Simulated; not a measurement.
# CdO (Pm-3m): from the listed cell to zero pressure

Aim: the volume at which the pressure of CdO (Pm-3m) vanishes.

Method: DFT PBEsol, scalar-relativistic, plane waves, PAW.

## (1) The structure to begin with

Symmetry: Pm-3m, No. 221, cubic system. Conventional cell: a = 2.837 Å, b = 2.837 Å, c = 2.837 Å, α = 90.00°, β = 90.00°, γ = 90.00°. Around Cd (site symmetry m-3m) lie 8 O at 2.46 Å. Around O (site symmetry m-3m) lie 8 Cd at 2.46 Å.

Coordinates:

```
Cd O
1.0
     2.83670    0.00000    0.00000
     0.00000    2.83670    0.00000
     0.00000    0.00000    2.83670
Cd O
1 1
Direct
  0.00000 0.00000 0.00000
  0.50000 0.50000 0.50000
```

## (2) First run, at the start cell

File input.yaml:

```yaml
crystal:
  lattice:
    - [2.83669737, 0.0, 0.0]
    - [0.0, 2.83669737, 0.0]
    - [0.0, 0.0, 2.83669737]
  atoms:
    - { symbol: Cd, position: [0.0, 0.0, 0.0] }
    - { symbol: O, position: [0.5, 0.5, 0.5] }
basis:
  ecutwfc: 420
  ecutrho_ratio: 4
kpoints:
  mp_grid: { grid: [12, 12, 12] }
hamiltonian:
  xc: pbesol
scf:
  occupations: { method: gaussian, width: 0.05 }
output:
  forces: true
  stress: true
  eigenvalues: true
```

Run with:

```
$ dft run input.yaml --threads 1 --pin off --max-ram 2560MiB --backend cpu --events-out ev --progress --plain --runs-dir out
```

The program printed, shortened:

```text
Warning: RAYON_NUM_THREADS=1 ignored (pool sized by the plan → 1); use --threads N
[...]
Pseudopotentials: kind: paw
Pseudopotential: Cd, paw, valence charge 20, recommended cutoff 420 eV (normal), Cd.paw
Pseudopotential: O, paw, valence charge 6, recommended cutoff 420 eV (normal), O.paw
Functional definition: PBEsol
[...]
Crystal: 2 atoms, lattice volume = 22.826 Å³
Basis set: ecut = 420 eV, 461 PW (Γ), exchange–correlation on 40×40×40 points (8 copies of the dense FFT grid, shifted against one another)
Bands: 17, of which v1, the nominal top of the filled ones, is band 13 counted from 1 (12 counted from 0)
Symmetry: 48 space group operations
Space group: Pm-3m (ITA 221), of the structure as read, at distance tolerance 2.8e-5 Å
k-points: 84 of 1728
[...]
SCF iter   1: F=—  HF=-8743.711551 eV  |F-HF|=—  |Δ(HF+E_count)|=         —  Δρ=1.55e-2  dr2=4.51e-2  ethr=1.77e-3  ⟨swp⟩=5.2  Hψ=6287  notcnv=0
[...]
SCF iter   6: F=-8743.699384 eV  HF=-8743.699384 eV  |F-HF|=1.53e-9  |Δ(HF+E_count)|=   3.05e-8  Δρ=6.46e-6  dr2=4.38e-9  ethr=3.85e-10  ⟨swp⟩=5.0  Hψ=6017  notcnv=0
[...]
SCF converged after 6 iterations
Free energy (F): -8743.699384 eV
[...]
E sigma→0 (E₀):  -8743.699237 eV
Entropy (-TS):   -0.000293 eV (-0.147 meV/atom)
Fermi energy:    15.231387 eV
[...]
--- Forces (eV/Å), atoms counted from 1 ---
  atom   1  Cd    -0.00000000     0.00000000     0.00000000
  atom   2  O      0.00000000    -0.00000000     0.00000000
[...]
--- Stress (GPa, compression-positive) ---
        7.919865       0.000000       0.000000
       -0.000000       7.919865       0.000000
       -0.000000       0.000000       7.919865
  P = ⅓ Tr σ = 7.9199 GPa (79.199 kbar)
--- Band table (eV; the first three rows and the last of 84) ---
  k-point 0: bands = ["-85.8548", "-46.9415", "-46.9415", "-46.9415", "-2.5554", "6.7543", "6.7543", "8.6809", "8.6809", "8.6809", "13.9222", "13.9270", "13.9270", "13.9270", "29.8192", "29.8192", "32.0428"]
[...]
```

Wall time 0.98 s (1 thread of Intel Xeon 6975P-C (Granite Rapids), shared host); peak memory 0.35 GiB.

In short: volume 11.413 Å³/atom, pressure 7.92 GPa, metallic.

## (3) Next volume, run 2

Changes to input.yaml since step 2:

```diff
@@ -2,5 +2,5 @@
   lattice:
-    - [2.83669737, 0.0, 0.0]
-    - [0.0, 2.83669737, 0.0]
-    - [0.0, 0.0, 2.83669737]
+    - [2.8857686288, 0.0, 0.0]
+    - [0.0, 2.8857686288, 0.0]
+    - [0.0, 0.0, 2.8857686288]
   atoms:
```

Run with:

```
$ dft run input.yaml --threads 1 --pin off --max-ram 2560MiB --backend cpu --events-out ev --progress --plain --runs-dir out
```

The program printed, shortened:

```text
Warning: RAYON_NUM_THREADS=1 ignored (pool sized by the plan → 1); use --threads N
[...]
[... 4 set-up lines as earlier in the session ...]
[...]
Crystal: 2 atoms, lattice volume = 24.032 Å³
Basis set: ecut = 420 eV, 461 PW (Γ), exchange–correlation on 40×40×40 points (8 copies of the dense FFT grid, shifted against one another)
Bands: 17, of which v1, the nominal top of the filled ones, is band 13 counted from 1 (12 counted from 0)
[... 1 set-up line as earlier in the session ...]
Space group: Pm-3m (ITA 221), of the structure as read, at distance tolerance 2.9e-5 Å
k-points: 84 of 1728
[...]
SCF iter   1: F=—  HF=-8743.739407 eV  |F-HF|=—  |Δ(HF+E_count)|=         —  Δρ=1.65e-2  dr2=5.58e-2  ethr=1.77e-3  ⟨swp⟩=5.2  Hψ=6336  notcnv=0
[...]
SCF iter   6: F=-8743.724937 eV  HF=-8743.724937 eV  |F-HF|=2.60e-9  |Δ(HF+E_count)|=   6.74e-8  Δρ=7.73e-6  dr2=6.83e-9  ethr=3.85e-10  ⟨swp⟩=5.0  Hψ=6032  notcnv=0
[...]
SCF converged after 6 iterations
Free energy (F): -8743.724937 eV
[...]
E sigma→0 (E₀):  -8743.724781 eV
Entropy (-TS):   -0.000313 eV (-0.157 meV/atom)
Fermi energy:    14.141801 eV
[...]
--- Forces (eV/Å), atoms counted from 1 ---
  atom   1  Cd    -0.00000000     0.00000000    -0.00000000
  atom   2  O      0.00000000    -0.00000000    -0.00000000
[...]
--- Stress (GPa, compression-positive) ---
       -0.697435       0.000000       0.000000
       -0.000000      -0.697435       0.000000
       -0.000000       0.000000      -0.697435
  P = ⅓ Tr σ = -0.6974 GPa (-6.974 kbar)
--- Band table (eV; the first three rows and the last of 84) ---
  k-point 0: bands = ["-86.9194", "-48.0081", "-48.0081", "-48.0081", "-3.2782", "5.8496", "5.8496", "7.5801", "7.5801", "7.5801", "12.6438", "12.9728", "12.9728", "12.9728", "28.4015", "28.4015", "30.3157"]
[...]
```

It took 1 s on 1 thread of Intel Xeon 6975P-C (Granite Rapids), shared host; peak memory 0.34 GiB.

Result: volume 12.016 Å³/atom, pressure -0.70 GPa, metallic.

## (4) Next volume, run 3

Changes to input.yaml since step 3:

```diff
@@ -2,5 +2,5 @@
   lattice:
-    - [2.8857686288, 0.0, 0.0]
-    - [0.0, 2.8857686288, 0.0]
-    - [0.0, 0.0, 2.8857686288]
+    - [2.8813115413, 0.0, 0.0]
+    - [0.0, 2.8813115413, 0.0]
+    - [0.0, 0.0, 2.8813115413]
   atoms:
```

Run with:

```
$ dft run input.yaml --threads 1 --pin off --max-ram 2560MiB --backend cpu --events-out ev --progress --plain --runs-dir out
```

The program printed, shortened:

```text
Warning: RAYON_NUM_THREADS=1 ignored (pool sized by the plan → 1); use --threads N
[...]
[... 4 set-up lines as earlier in the session ...]
[...]
Crystal: 2 atoms, lattice volume = 23.921 Å³
Basis set: ecut = 420 eV, 461 PW (Γ), exchange–correlation on 40×40×40 points (8 copies of the dense FFT grid, shifted against one another)
Bands: 17, of which v1, the nominal top of the filled ones, is band 13 counted from 1 (12 counted from 0)
[... 2 set-up lines as earlier in the session ...]
k-points: 84 of 1728
[...]
SCF iter   1: F=—  HF=-8743.739441 eV  |F-HF|=—  |Δ(HF+E_count)|=         —  Δρ=1.64e-2  dr2=5.48e-2  ethr=1.77e-3  ⟨swp⟩=5.2  Hψ=6326  notcnv=0
[...]
SCF iter   6: F=-8743.725191 eV  HF=-8743.725191 eV  |F-HF|=2.53e-9  |Δ(HF+E_count)|=   6.34e-8  Δρ=7.61e-6  dr2=6.65e-9  ethr=3.85e-10  ⟨swp⟩=5.0  Hψ=6025  notcnv=0
[...]
SCF converged after 6 iterations
Free energy (F): -8743.725191 eV
[...]
E sigma→0 (E₀):  -8743.725036 eV
Entropy (-TS):   -0.000310 eV (-0.155 meV/atom)
Fermi energy:    14.237568 eV
[...]
--- Forces (eV/Å), atoms counted from 1 ---
  atom   1  Cd    -0.00000000    -0.00000000    -0.00000000
  atom   2  O      0.00000000     0.00000000    -0.00000000
[...]
--- Stress (GPa, compression-positive) ---
       -0.004925       0.000000       0.000000
        0.000000      -0.004925       0.000000
        0.000000       0.000000      -0.004925
  P = ⅓ Tr σ = -0.0049 GPa (-0.049 kbar)
--- Band table (eV; the first three rows and the last of 84) ---
  k-point 0: bands = ["-86.8254", "-47.9139", "-47.9139", "-47.9139", "-3.2142", "5.9298", "5.9298", "7.6773", "7.6773", "7.6773", "12.7556", "13.0568", "13.0568", "13.0568", "28.5266", "28.5266", "30.4680"]
[...]
```

Wall time 1 s (1 thread of Intel Xeon 6975P-C (Granite Rapids), shared host); peak memory 0.35 GiB.

Read off: volume 11.960 Å³/atom, pressure 0.00 GPa, no gap.

## (5) The runs together

| run | functional | volume (Å³/atom) | pressure (GPa) | energy from the first of its functional (meV/atom) | k mesh |
| --- | --- | --- | --- | --- | --- |
| 1 | PBEsol | 11.413 | 7.92 | 0.0 | 12×12×12 |
| 2 | PBEsol | 12.016 | -0.70 | -12.8 | 12×12×12 |
| 3 | PBEsol | 11.960 | 0.00 | -12.9 | 12×12×12 |

## (6) What came out

| quantity | value |
| --- | --- |
| volume | 11.960 Å³/atom |
| pressure | 0.00 GPa |
| conventional cell | a = 2.881 Å, b = 2.881 Å, c = 2.881 Å, α = 90.00°, β = 90.00°, γ = 90.00° |
| gap on the mesh | none (metal) |

The volume went from 11.41 to 11.96 Å³/atom (+4.8 %), where 0.00 GPa is left.
